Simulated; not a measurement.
Computed with DFT PBE, scalar-relativistic, plane waves, PAW. Settings: cutoff 420 eV, Γ-centred meshes spaced at most about 0.3 Å⁻¹, and about 0.25 Å⁻¹ or finer for metals (2π included), Gaussian smearing. No spin polarisation.

Temperature and zero-point effects are left out.

Problem. Which of these relaxed structures of Mg2ZnSe2S is the lowest in energy?
A. Space group P4/mmm (No. 123), tetragonal, a = 3.829 Å, c = 10.116 Å. Mg is surrounded by 1 S at 2.45 Å and 1 Se at 2.60 Å; Zn is surrounded by 4 S at 2.71 Å; Se on its first site is surrounded by 4 Se at 2.71 Å; around S lie 2 Mg at 2.45 Å and 4 Zn at 2.71 Å; 1 more site not described.
B. Space group R-3m (No. 166), trigonal, a = 3.987 Å, c = 30.672 Å. Mg is surrounded by 3 Se at 2.68 Å and 3 S at 2.74 Å; Zn is surrounded by 2 Se at 2.26 Å; Se is surrounded by 1 Zn at 2.26 Å and 3 Mg at 2.68 Å; S has 6 Mg at 2.74 Å.

Solution. B. The other, A, lies 0.91 eV/atom higher. Counting S or Se atoms around Mg and Zn (for each partner element, those within 1.25 times its shortest distance or 1.15 times the sum of covalent radii, where it is the nearest in units of that sum or under 1.3; the shortest distance is added where it exceeds 1.18 times the sum of covalent radii): B has Mg 6, Zn 2; A has Mg 2, Zn 4 from 2.7 Å. Both come from invented guesses. The lowest form computed isn't among them: it has space group P-3m1 (No. 164), 19.4 Å³/atom and lies 89 meV/atom below the best shown.

Cells relaxed within their symmetry can be saddle points. Some candidate types were left out of the draw beforehand, so a known form may be missing.
